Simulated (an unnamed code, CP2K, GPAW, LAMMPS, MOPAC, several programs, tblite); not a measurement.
# Many methods on one cell: SiGe5 (ordering on diamond)

An ordered 6-atom cell of SiGe5 on the diamond lattice (P3m1), relaxed with r2SCAN in the unnamed code, was computed with several methods. It is trigonal, P3m1 (No. 156); conventional cell a = 3.984 Å, c = 9.730 Å, 22.29 Å³ an atom. Around Si lie 4 Ge at 2.40–2.43 Å; around Ge lie 4 Ge at 2.44–2.46 Å; around Ge lie 4 Ge at 2.45 Å; around Ge lie 3 Si at 2.43 Å and 1 Ge at 2.46 Å; around Ge lie 4 Ge at 2.44–2.45 Å; around Ge lie 1 Si at 2.40 Å and 3 Ge at 2.45 Å. The cell comes from a prototype generator: it can be a known phase or a hypothetical one. Spin polarisation is off.

```yaml
crystal:
  lattice:
    - [3.98435, 0.00000, 0.00000]
    - [-1.99217, 3.45055, 0.00000]
    - [0.00000, 0.00000, 9.72985]
  atoms:
    - { symbol: Si, position: [0.00000, 0.00000, 0.99991] }
    - { symbol: Ge, position: [0.66667, 0.33333, 0.66810] }
    - { symbol: Ge, position: [0.33333, 0.66667, 0.33155] }
    - { symbol: Ge, position: [0.66667, 0.33333, 0.92078] }
    - { symbol: Ge, position: [0.33333, 0.66667, 0.58333] }
    - { symbol: Ge, position: [0.00000, 0.00000, 0.24633] }
```

Gaps and times are for a single point on this cell; volume and bulk modulus come from each method's own relaxation or energy curve at fixed shape, which is too stiff where a cell has free coordinates or axes. Times are rough, from shared hosts (Arm Neoverse V1), and each method has its own mesh and cell size. A double dagger marks a value from a curve with shape and coordinates held. PM6 (MOPAC): levels, charges or heat of formation failed a check of plausibility, so no values are given. A star marks a curve whose lowest point is an end point. PM6 (MOPAC), PM7 (MOPAC), GFN1-xTB (tblite), GFN2-xTB (tblite) treat a cluster of cells at its zone centre, which samples few k points: where these miss a band edge, the gap comes out too large for that reason alone. Gaps from k meshes are read at a limited set of points (mesh, symmetry points, PBE's band edges), so each method's own least gap may be somewhat smaller. Force fields have no electrons; where one was fitted to this phase, its volume and modulus reflect the fit. xTB and the PM methods were fitted mostly to molecules, and can miss a solid's gap by electronvolts. Minimal bases can be far off for gaps. GLLB-SC's gap includes the derivative discontinuity. d marks a direct gap, i an indirect one (no mark: not told apart), a dash a value that wasn't computed or didn't pass its checks.

| method | kind | gap (eV) | own volume (Å³/atom) | bulk modulus (GPa) | atoms computed | processor time |
| --- | --- | --- | --- | --- | --- | --- |
| SiCGe.tersoff (LAMMPS) | force field | – | 22.16 | 79‡ | 6 | – |
| PM7 (MOPAC) | semi-empirical | 4.02 | 20.95‡ | 173‡ | 54 | – |
| light PBE (260 eV, its own mesh) | light plane-wave | 0.32 d | – | – | 6 | 5.5 s |
| GFN1-xTB (tblite) | tight binding | 0.40 | 24.78*‡ | – | 54 | – |
| GFN2-xTB (tblite) | tight binding | 0.68 | – | – | 54 | – |
| PBE/SZV (CP2K) | small basis | 1.05 d | 22.16‡ | 89‡ | 6 | – |
| PM6 (MOPAC) | semi-empirical | – | – | – | 54 | – |
| PBE/DZVP (CP2K) | small basis | 0.35 i | 23.46‡ | 60‡ | 6 | – |
| GLLB-SC (GPAW) | model potential | 0.63 | – | – | 6 | – |
| PBE | semilocal | 0.35 d | 23.21 | 61‡ | 6 | 53 s |
| r2SCAN | semilocal | 0.64 i | 22.29 | 76‡ | 6 | 110 s |

Against r2SCAN (0.64 eV) the nearest gap at the points sampled is that of GLLB-SC (GPAW) (-0.01 eV) and the farthest that of PM7 (MOPAC) (+3.38 eV). r2SCAN is only a yardstick of convenience: semilocal gaps usually lie below measured ones, which GLLB-SC and hybrids aim to mend.

Volumes against r2SCAN's: SiCGe.tersoff (LAMMPS) -0.6 %, PBE +4.1 %.

The runs are scalar-relativistic, without spin-orbit coupling.
